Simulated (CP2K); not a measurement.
Set up this calculation in CP2K 2026.2, as the native input.

```yaml
Task: single point
Functional: PBE
Potentials_or_basis: POTENTIAL_UZH Mg GTH-PBE0-q10, Se GTH-PBE0-q6; DZVP-MOLOPT-SR-GTH basis
Density_cutoff: 19048 eV
k_mesh: 8 × 8 × 8
Occupations: fermi-dirac, width 0.05 eV
Spin: no spin polarisation
SCF_solver: diagonalisation with k points
Quickstep_method: GPW
EPS_DEFAULT: 1.0E-9
EPS_SCF: 1.0E-6
MAX_SCF: 100
SCF_GUESS: ATOMIC
k_points_reduced_by_the_point_group: yes
Mesh_centred_on_Gamma: yes
CHOLESKY: OFF
EPS_EIGVAL: 1.0E-7
MIXING_METHOD: BROYDEN_MIXING
MIXING_ALPHA: 0.4
NBUFFER: 8
NGRIDS: 4
Basis_sets: Mg DZVP-MOLOPT-SR-GTH-q10, Se DZVP-MOLOPT-SR-GTH-q6
Potentials: Mg GTH-PBE0-q10 of POTENTIAL_UZH, Se GTH-PBE0-q6 of POTENTIAL_UZH
ADDED_MOS: "[10]"
REL_CUTOFF_Ry: 60 Ry
MIXING_BETA_1/bohr: 1.5 1/bohr
CUTOFF_of_the_grids: 1400 Ry
```

The system is MgSe.

```
Mg Se
1.0
     3.44798    0.00000    0.00000
     0.00000    3.44798    0.00000
     0.00000    0.00000    3.44798
Mg Se
1 1
Cartesian
  0.0000 0.0000 0.0000
  1.7240 1.7240 1.7240
```

The cell was built by a generator and needn't be a form met in nature.

The input as run:

mgse_scf.inp

```
&GLOBAL
  PROJECT mgse_scf
  RUN_TYPE ENERGY_FORCE
  PRINT_LEVEL LOW
&END GLOBAL
&FORCE_EVAL
  METHOD QS
  STRESS_TENSOR ANALYTICAL
  &DFT
    BASIS_SET_FILE_NAME BASIS_MOLOPT
    POTENTIAL_FILE_NAME POTENTIAL_UZH
    &MGRID
      CUTOFF 1400
      REL_CUTOFF 60
      NGRIDS 4
    &END MGRID
    &QS
      METHOD GPW
      EPS_DEFAULT 1.0E-9
    &END QS
    &KPOINTS
      SCHEME MONKHORST-PACK 8 8 8
      GAMMA_CENTERED T
      SYMMETRY T
      SYMMETRY_BACKEND SPGLIB
    &END KPOINTS
    &SCF
      SCF_GUESS ATOMIC
      EPS_SCF 1.0E-6
      MAX_SCF 100
      ADDED_MOS 10
      CHOLESKY OFF
      EPS_EIGVAL 1.0E-7
      &DIAGONALIZATION ON
        ALGORITHM STANDARD
      &END DIAGONALIZATION
      &MIXING ON
        METHOD BROYDEN_MIXING
        ALPHA 0.4
        BETA 1.5
        NBUFFER 8
      &END MIXING
      &SMEAR ON
        METHOD FERMI_DIRAC
        ELECTRONIC_TEMPERATURE [K] 580.226
      &END SMEAR
    &END SCF
    &XC
      &XC_FUNCTIONAL PBE
      &END XC_FUNCTIONAL
    &END XC
    &PRINT
      &KPOINTS ON
      &END KPOINTS
      &MULLIKEN ON
      &END MULLIKEN
      &MO ON
        ENERGIES T
        OCCUPATION_NUMBERS T
        &EACH
          QS_SCF 0
        &END EACH
        ADD_LAST NUMERIC
      &END MO
      &LOWDIN ON
      &END LOWDIN
      &HIRSHFELD ON
        SHAPE_FUNCTION DENSITY
      &END HIRSHFELD
    &END PRINT
  &END DFT
  &SUBSYS
    &CELL
      ABC 3.4479800000 3.4479800000 3.4479800000
      ALPHA_BETA_GAMMA 90.0000000000 90.0000000000 90.0000000000
      PERIODIC XYZ
    &END CELL
    &COORD
      SCALED
      Mg  0.0000000000 0.0000000000 0.0000000000
      Se  0.5000000000 0.5000000000 0.5000000000
    &END COORD
    &KIND Mg
      BASIS_SET DZVP-MOLOPT-SR-GTH-q10
      POTENTIAL GTH-PBE0-q10
    &END KIND
    &KIND Se
      BASIS_SET DZVP-MOLOPT-SR-GTH-q6
      POTENTIAL GTH-PBE0-q6
    &END KIND
    &PRINT
      &ATOMIC_COORDINATES ON
      &END ATOMIC_COORDINATES
      &CELL ON
      &END CELL
    &END PRINT
  &END SUBSYS
  &PRINT
    &FORCES ON
    &END FORCES
    &STRESS_TENSOR ON
    &END STRESS_TENSOR
  &END PRINT
&END FORCE_EVAL
```

Potentials or basis: POTENTIAL_UZH Mg GTH-PBE0-q10, Se GTH-PBE0-q6; DZVP-MOLOPT-SR-GTH basis.

Run with:

```bash
$ OMP_NUM_THREADS=1 cp2k.psmp -i mgse_scf.inp -o mgse_scf.out
```

Results of the run:

```json
{
  "Pressure": "1.0 GPa",
  "Band gap on the k mesh": "none (metal or under the smearing width)",
  "Mulliken charges": "Mg +0.74; Se -0.74 e",
  "Hirshfeld charges": "Mg +0.31; Se -0.31 e"
}
```

Caveat: Mulliken charges move with the basis; the basis of atomic orbitals isn't converged, which shifts pressures, moduli and gaps.

It took 35 s on 1 thread of AMD EPYC 7571, with other jobs on the host, peak memory 0.52 GiB.
